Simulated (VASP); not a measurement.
# Re (an interface model) in VASP: relaxation of the atoms with PBE

Aim: the relaxation of the atoms of Re (an interface model) with PBE.

Everything below comes from runs of VASP 6.6.1. Logs are shortened: lines on timing, memory, paths and dates and some standing lists are left out, and cuts for length are marked.

## Step 1: The structure

The cell holds a interface, 12 atoms: a = 2.776 Å, b = 2.776 Å, c = 26.852 Å, α = 90.00°, β = 90.00°, γ = 120.00°.

The cell was built by a generator and needn't be a form met in nature.

## Step 2: Relaxation of the atoms, PBE

File INCAR:

```
PREC = Accurate ; ENCUT = 520
EDIFF = 1E-6 ; ISMEAR = 1
SIGMA = 0.1 ; LREAL = False
LASPH = True ; NELM = 120
ALGO = Fast ; ISIF = 2
LWAVE = False ; LCHARG = False
GGA = PE ; IBRION = 2
NSW = 90 ; EDIFFG = -0.01
KPAR = 4
```

File KPOINTS:

```
Automatic mesh
0
Gamma
  19 19 3
```

File POSCAR:

```
Re
1.0
    2.7757631600      0.0000000000      0.0000000000
   -1.3878815800      2.4038813900      0.0000000000
    0.0000000000      0.0000000000     26.8524914200
Re
12
Direct
    0.0000000000      0.0000000000      0.0000000000
    0.3333330000      0.6666670000      0.0833333300
    0.0000000000      0.0000000000      0.1666666700
    0.3333330000      0.6666670000      0.2500000000
    0.6666670000      0.3333330000      0.3333333300
    0.0000000000      0.0000000000      0.4166666700
    0.6666670000      0.3333330000      0.5000000000
    0.0000000000      0.0000000000      0.5833333300
    0.3333330000      0.6666670000      0.6666666700
    0.6666670000      0.3333330000      0.7500000000
    0.3333330000      0.6666670000      0.8333333300
    0.6666670000      0.3333330000      0.9166666700
```

Potentials or basis: VASP PAW PBE potentials, release 64 (Re).

On the command line:

```bash
$ cat potpaw_PBE.64/Re/POTCAR > POTCAR
$ mpirun -np 4 vasp_std > vasp.out
```

OUTCAR:

```text
PREC = Accurate
   ENCUT = 520
   EDIFF = 1E-6
   ISMEAR = 1
   LREAL = False
   LASPH = True
   NELM = 120
   ISIF = 2
   GGA = PE
   IBRION = 2
   NSW = 90
   EDIFFG = -0.01

 ion  position               nearest neighbor table
   1  0.000  0.000  0.000-   2 2.75  12 2.75   2 2.75  12 2.75  12 2.75   2 2.75
   2  0.333  0.667  0.083-   1 2.75   3 2.75   1 2.75   1 2.75   3 2.75   3 2.75
   3  0.000  0.000  0.167-   4 2.75   2 2.75   4 2.75   4 2.75   2 2.75   2 2.75
   4  0.333  0.667  0.250-   5 2.75   3 2.75   5 2.75   3 2.75   3 2.75   5 2.75
   5  0.667  0.333  0.333-   4 2.75   4 2.75   6 2.75   6 2.75   6 2.75   4 2.75
   6  0.000  0.000  0.417-   7 2.75   5 2.75   7 2.75   7 2.75   5 2.75   5 2.75
   7  0.667  0.333  0.500-   6 2.75   8 2.75   6 2.75   8 2.75   6 2.75   8 2.75
   8  0.000  0.000  0.583-   7 2.75   9 2.75   7 2.75   7 2.75   9 2.75   9 2.75
   9  0.333  0.667  0.667-  10 2.75  10 2.75   8 2.75   8 2.75   8 2.75  10 2.75
  10  0.667  0.333  0.750-   9 2.75  11 2.75   9 2.75  11 2.75   9 2.75  11 2.75
  11  0.333  0.667  0.833-  10 2.75  10 2.75  12 2.75  12 2.75  10 2.75  12 2.75
  12  0.667  0.333  0.917-   1 2.75  11 2.75  11 2.75   1 2.75   1 2.75  11 2.75

  LATTYP: Found a hexagonal cell.
 ALAT       =     2.7757631600
 C/A-ratio  =     9.6739130366

  Lattice vectors:

 A1 = (   2.7757631600,   0.0000000000,   0.0000000000)
 A2 = (  -1.3878815800,   2.4038813900,   0.0000000000)
 A3 = (   0.0000000000,   0.0000000000,  26.8524914200)

Analysis of symmetry for initial positions (statically):
=====================================================================
 Subroutine PRICEL returns following result:

  LATTYP: Found a trigonal (rhomboedric) cell.
 ALAT       =     9.0931652422
 COS(alpha) =     0.9534087173

  Lattice vectors:

 A1 = (  -0.0000013879,   1.6025883946,  -8.9508303838)
 A2 = (   1.3878801921,  -0.8012929954,  -8.9508303838)
 A3 = (  -1.3878788042,  -0.8012953993,  -8.9508306523)

   3 primitive cells build up your supercell.

 Routine SETGRP: Setting up the symmetry group for a
 hexagonal supercell.

 Subroutine GETGRP returns: Found 12 space group operations
 (whereof  6 operations were pure point group operations)
 out of a pool of 24 trial point group operations.

The static configuration has the point symmetry C_3v.
 The point group associated with its full space group is D_3d.

Analysis of symmetry for dynamics (positions and initial velocities):
=====================================================================
 Subroutine PRICEL returns following result:

  LATTYP: Found a trigonal (rhomboedric) cell.
 ALAT       =     9.0931652422
 COS(alpha) =     0.9534087173

  Lattice vectors:

 A1 = (  -0.0000013879,   1.6025883946,  -8.9508303838)
 A2 = (   1.3878801921,  -0.8012929954,  -8.9508303838)
 A3 = (  -1.3878788042,  -0.8012953993,  -8.9508306523)

   3 primitive cells build up your supercell.

 Routine SETGRP: Setting up the symmetry group for a
 hexagonal supercell.

 Subroutine GETGRP returns: Found 12 space group operations
 (whereof  6 operations were pure point group operations)
 out of a pool of 24 trial point group operations.

The dynamic configuration has the point symmetry C_3v.
 The point group associated with its full space group is D_3d.

 Subroutine INISYM returns: Found 12 space group operations
 (whereof  6 operations are pure point group operations),
 and found     3 'primitive' translations

----------------------------------------------------------------------------------------

                                     Primitive cell

  volume of cell :      59.7253

  direct lattice vectors                    reciprocal lattice vectors
    -0.000001388  1.602588395 -8.950830384    -0.000000357  0.415993696 -0.037240492
     1.387880192 -0.801292995 -8.950830384     0.360262008 -0.207996533 -0.037240492
    -1.387878804 -0.801295399 -8.950830652    -0.360261641 -0.207997157 -0.037240492

  length of vectors
     9.093165242  9.093164820  9.093165085     0.417657287  0.417657906  0.417657900

  position of ions in fractional coordinates (direct lattice)
     0.000000000  0.000000000  0.000000000
     0.583333330  0.583333330  0.583333330
     0.833333330  0.833333330  0.833333330
     0.416666670  0.416666670  0.416666670

  ion indices of the primitive-cell ions
   primitive index   ion index
                 1           1
                 2           6
                 3           3
                 4           8

----------------------------------------------------------------------------------------

 KPOINTS: Automatic mesh

Automatic generation of k-mesh.
 Grid dimensions read from file:
 generate k-points for:   19   19    3

 Generating k-lattice:

  Cartesian coordinates                     Fractional coordinates (reciprocal lattice)
     0.018961120  0.010947208  0.000000000     0.052631579  0.000000000  0.000000000
     0.000000000  0.021894416  0.000000000     0.000000000  0.052631579  0.000000000
     0.000000000  0.000000000  0.012413497     0.000000000  0.000000000  0.333333333

  Length of vectors
     0.021894416  0.021894416  0.012413497

  Shift w.r.t. Gamma in fractional coordinates (k-lattice)
     0.000000000  0.000000000  0.000000000

 Subroutine IBZKPT returns following result:
 ===========================================

 Found    110 irreducible k-points:

 Following reciprocal coordinates:
            Coordinates               Weight
  0.000000  0.000000  0.000000      1.000000
  0.052632 -0.000000  0.000000      6.000000
  0.105263 -0.000000  0.000000      6.000000
  0.157895 -0.000000  0.000000      6.000000
  0.210526  0.000000  0.000000      6.000000
  0.263158 -0.000000  0.000000      6.000000
[... 16 lines left out ...]
  0.263158  0.105263  0.000000     12.000000
  0.315789  0.105263  0.000000     12.000000
 [... further k-points ...]
   k-points           NKPTS =    110   k-points in BZ     NKDIM =    110   number of bands    NBANDS=     50
   number of dos      NEDOS =    301   number of ions     NIONS =     12
   total plane-waves  NPLWV = 115200
   dimension x,y,z NGX =    24 NGY =   24 NGZ =  200
   dimension x,y,z NGXF=    48 NGYF=   48 NGZF=  400
   ions per type =              12
   NGX,Y,Z   is equivalent  to a cutoff of  14.37, 14.37, 12.38 a.u.
   NGXF,Y,Z  is equivalent  to a cutoff of  28.75, 28.75, 24.76 a.u.
 SYSTEM =  unknown system
   PREC   = accura    normal or accurate (medium, high low for compatibility)
   ISTART =      0    job   : 0-new  1-cont  2-samecut
   ICHARG =      2    charge: 1-file 2-atom 10-const
   ISPIN  =      1    spin polarized calculation?
   LNONCOLLINEAR =      F non collinear calculations
   LSORBIT =      F    spin-orbit coupling
   LASPH  =      T    aspherical Exc in radial PAW
   ENCUT  =  520.0 eV  38.22 Ry    6.18 a.u.   5.16  5.16 49.93*2*pi/ulx,y,z
   NELM   =    120;   NELMIN=  2; NELMDL= -5     # of ELM steps
   EDIFF  = 0.1E-05   stopping-criterion for ELM
   LREAL  =      F    real-space projection
   EDIFFG = -.1E-01   stopping-criterion for IOM
   NSW    =     90    number of steps for IOM
   IBRION =      2    ionic relax: 0-MD 1-quasi-New 2-CG
   NFREE  =      1    steps in history (QN), initial steepest desc. (CG)
   ISIF   =      2    stress and relaxation
   ISYM   =      2    0-nonsym 1-usesym 2-fastsym
   POTIM  = 0.5000    time-step for ionic-motion
   TEBEG  =    0.0;   TEEND  =   0.0 temperature during run
   PSTRESS=    0.0 pullay stress
   NELECT =      84.0000    total number of electrons
   NUPDOWN=      -1.0000    fix difference up-down
   EMIN   =  10.00;   EMAX   =-10.00  energy-range for DOS
   EFERMI =   0.00;   METHOD = LEGACY
   ISMEAR =     1;   SIGMA  =   0.10  broadening in eV -4-tet -1-fermi 0-gaus
   EFERMI_NEDOS =   21; number of points for ismear=-14 and -15
   IALGO  =     68    algorithm
   IMIX   =      4    mixing-type and parameters
     AMIX     =   0.40;   BMIX     =  1.00
     AMIX_MAG =   1.60;   BMIX_MAG =  1.00
  volume/ion in A,a.u.               =      14.93       100.76
  Fermi-wavevector in a.u.,A,eV,Ry     =   1.271768  2.403293 22.005982  1.617394
  Thomas-Fermi vector in A             =   2.404683
   LORBIT       =      0    0 simple, 1 ext, 2 COOP (PROOUT), +10 PAW based schemes
   GGA     = PE    functional components
   LHFCALC =     F    Hartree Fock is set to
   AEXX    =    0.0000 exact exchange contribution
   IVDW    =     0    specifies the selected vdW correction
   LEPSILON=     F    determine dielectric tensor
   LRPA    =     F    only Hartree local field effects (RPA)
 conjugate gradient relaxation of ions
 non-spin polarized calculation
 RMM-DIIS sequential band-by-band and
 Methfessel and Paxton  Order N= 1 SIGMA  =   0.10
  energy-cutoff  :      520.00
  volume of cell :      179.18
 maximum number of plane-waves:      4853
 NGX is ok and might be reduce to    24
   NGX = 11   NGY = 11   NGZ = 99

--------------------------------------- Ionic step        1  -------------------------------------------

 number of electron      83.9999997 magnetization

 Free energy of the ion-electron system (eV)
  ---------------------------------------------------
  ext. energy  EPLUGINS =         0.00000000
  ---------------------------------------------------
  free energy    TOTEN  =      -148.74314215 eV

  energy without entropy =     -148.74105363  energy(sigma->0) =     -148.74244598

------------------------ aborting loop EDIFF was not reached (unconverged)  ----------------------------

  FORCE on cell =-STRESS in cart. coord.  units (eV):
  Direction    XX          YY          ZZ          XY          YZ          ZX
  --------------------------------------------------------------------------------------
  -------------------------------------------------------------------------------------
  Total        0.0888407      0.0888407      1.1472881      0.0000000      0.0000000      0.0000000
  in kB        0.7944064      0.7944064     10.2589528      0.0000000      0.0000000      0.0000000
  external PRESSURE =       3.9492552 kB  Pullay stress =       0.0000000 kB
[... 33 lines left out ...]
--------------------------------------- Ionic step        2  -------------------------------------------

 number of electron      83.9999997 magnetization

------------------------ aborting loop EDIFF was not reached (unconverged)  ----------------------------

  FORCE on cell =-STRESS in cart. coord.  units (eV):
  Direction    XX          YY          ZZ          XY          YZ          ZX
  --------------------------------------------------------------------------------------
  -------------------------------------------------------------------------------------
  Total       -0.0987461     -0.0987461      1.0558344      0.0000000     -0.0000000      0.0000000
  in kB       -0.8829790     -0.8829790      9.4411819      0.0000000     -0.0000000      0.0000000
  external PRESSURE =       2.5584080 kB  Pullay stress =       0.0000000 kB
[... 171 lines left out ...]
--------------------------------------- Ionic step        6  -------------------------------------------

 number of electron      83.9999997 magnetization

 Free energy of the ion-electron system (eV)
  ---------------------------------------------------
  ext. energy  EPLUGINS =         0.00000000
  ---------------------------------------------------
  free energy    TOTEN  =      -148.79848311 eV

  energy without entropy =     -148.79755621  energy(sigma->0) =     -148.79817414

 E-fermi :   7.8499     XC(G=0): -13.6485

 val. band max:        7.8482472980   @ k =  -0.2105   0.4737   0.3333
 cond. band min:       7.8505848203   @ k =   0.4737   0.0526   0.3333
 fundamental gap:      0.0023375223
 Fermi energy:         7.8498995103

 k-point     1 :       0.0000    0.0000    0.0000
  band No.  band energies     occupation
      1      -2.0610      2.00000
      2      -1.7400      2.00000
      3      -1.7400      2.00000
      4      -0.8536      2.00000
      5      -0.8536      2.00000
      6       0.2532      2.00000
[... 1261 lines left out ...]
     49      10.0351      0.00000
     50      10.0846      0.00000

 [... further k-points ...]

------------------------ aborting loop because EDIFF is reached ----------------------------------------

  FORCE on cell =-STRESS in cart. coord.  units (eV):
  Direction    XX          YY          ZZ          XY          YZ          ZX
  --------------------------------------------------------------------------------------
  -------------------------------------------------------------------------------------
  Total       -0.0716431     -0.0716431      0.9914694      0.0000000      0.0000000      0.0000000
  in kB       -0.6406267     -0.6406267      8.8656358      0.0000000      0.0000000      0.0000000
  external PRESSURE =       2.5281274 kB  Pullay stress =       0.0000000 kB
[... 27 lines left out ...]
  FREE ENERGIE OF THE ION-ELECTRON SYSTEM (eV)
  ---------------------------------------------------
  free  energy   TOTEN  =      -148.7984831111 eV

  energy  without entropy=     -148.7975562069  energy(sigma->0) =     -148.79817414

 reached required accuracy - stopping structural energy minimisation
```

Wall time 66 min (4 MPI ranks of Intel Xeon 6975P-C (Granite Rapids), shared host); peak memory 0.86 GiB.

Results:

```yaml
Free_energy: -148.7985 eV
Energy_gained_by_relaxing: 4.6 meV/atom
Ionic_steps: 6
Pressure_after_relaxing: 0.3 GPa
Largest_force_after_relaxing: 0.004 eV/Å
```

Forces on the atoms (eV/Å):
```
Re   0.000  0.000 -0.004
Re   0.000  0.000 -0.004
Re   0.000  0.000  0.004
Re   0.000  0.000  0.004
Re   0.000  0.000 -0.004
Re   0.000  0.000 -0.004
Re   0.000  0.000  0.004
Re   0.000  0.000  0.004
Re   0.000  0.000 -0.004
Re   0.000  0.000 -0.004
Re   0.000  0.000  0.004
Re   0.000  0.000  0.004
```

Step by step:
```
step  energy change (eV)  largest force (eV/Å)  pressure (GPa)
   1              0.0000                0.1522            0.39
   2             -0.0499                0.0482            0.26
   3             -0.0544                0.0407            0.24
   4             -0.0548                0.0369            0.24
   5             -0.0551                0.0284            0.25
   6             -0.0553                0.0044            0.25
```

Final structure:
```
Re
1.0
     2.77576    0.00000    0.00000
    -1.38788    2.40388    0.00000
     0.00000    0.00000   26.85249
Re
12
Direct
  0.00000 0.00000 0.99988
  0.33333 0.66667 0.08378
  0.00000 0.00000 0.16622
  0.33333 0.66667 0.25012
  0.66667 0.33333 0.33321
  0.00000 0.00000 0.41711
  0.66667 0.33333 0.49956
  0.00000 0.00000 0.58346
  0.33333 0.66667 0.66654
  0.66667 0.33333 0.75044
  0.33333 0.66667 0.83289
  0.66667 0.33333 0.91679
```

Levels at points of the mesh, in eV from the Fermi level:
| k point | band 38 | band 39 | band 40 | band 41 | band 42 | band 43 | band 44 | band 45 |
| --- | --- | --- | --- | --- | --- | --- | --- | --- |
| (0.00, 0.00, 0.00) | -1.52 | -1.52 | -1.29 | -1.29 | -1.07 | -1.07 | -1.07 | -1.07 |

Caveat: the bands computed are all filled at some k points, so no gap is given.
